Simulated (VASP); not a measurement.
Input of a VASP 6.6.1 run:

The input INCAR:

```
ALGO = Fast
DIPOL = 0.5 0.5 0.492
EDIFF = 1E-6
ENCUT = 520
GGA = PE
IDIPOL = 3
ISIF = 2
ISMEAR = 0
LASPH = T
LCHARG = F
LDIPOL = T
LREAL = F
LWAVE = F
NBANDS = 18
NELM = 80
PREC = Accurate
SIGMA = 0.1
```

Contents of KPOINTS:

```
k-points
0
Gamma
  6 6 1
```

The input POSCAR:

```
Si2Ge
1.0
    3.9731665400      0.0000000000      0.0000000000
   -1.9865832700      3.4408631600      0.0000000000
    0.0000000000      0.0000000000     15.0000000000
Si Ge
2 1
Direct
    0.3333333300      0.6666666700      0.4749327000
    0.6666666700      0.3333333300      0.4749327000
    0.0000000000      0.0000000000      0.5250673000
```

Potentials or basis: VASP PAW PBE potentials, release 64 (Si, Ge_d).

Command:

```sh
$ cat potpaw_PBE.64/Si/POTCAR potpaw_PBE.64/Ge_d/POTCAR > POTCAR
$ mpirun -np 1 vasp_std > vasp.out
```

Task: Predict the largest force.

Result: 1.487 eV/Å.

Task: What does it give for the band gap on the k mesh?

Result: 0.23 eV, indirect (least direct gap 0.95 eV).

Forces in eV/Å, atoms in the order of the input:
```
Si   0.000  0.000 -0.743
Si   0.000  0.000 -0.743
Ge   0.000  0.000  1.487
```

The PBE single point behind this (3 atoms in its input) needed 50 s on one MPI rank of Intel Xeon Platinum 8259CL (Skylake/Cascade Lake). The host was shared with other jobs.
